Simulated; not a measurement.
**Structure optimisation: tungsten, fcc**

These are results of DFT, PBE, plane waves (420 eV) with PAW, scalar-relativistic, not measurements.

k-point mesh 14×14×14, Fermi-Dirac smearing 0.1 eV, no spin polarisation. Cell and atoms relax.

Starting structure:

```yaml
crystal:
  lattice:
    - [0.0, 1.9936234741, 1.9936234741]
    - [1.9936234741, 0.0, 1.9936234741]
    - [1.9936234741, 1.9936234741, 0.0]
  atoms:
    - { symbol: W, position: [0.0, 0.0, 0.0] }
hamiltonian:
  xc: pbe
  pseudopotentials:
    kind: paw
    paw:
      W: "pseudopotentials/W.paw"
basis:
  ecutwfc: 420
  fft_grid_basis: typed
kpoints:
  mp_grid: { grid: [14, 14, 14], shift: [0, 0, 0] }
magnetization:
  spin_polarized: false
scf:
  occupations: { method: fermi_dirac, width: 0.1 }
relax:
  max_steps: 60
  f_tol: 0.01
  cell: {}
```

**Question.** The pressure at the start is 11.6 GPa. By how much does the volume change?

**Answer.** From 15.85 to 16.46 Å³ per atom, 3.9 %. The final cell has a = 4.038 Å.

**Question.** How much energy does the relaxation gain?

**Answer.** 21.5 meV per atom.

Time and hardware: the PBE relaxation behind this took 9.6 s (wall time) on one thread (processor not recorded). The program was a development build.
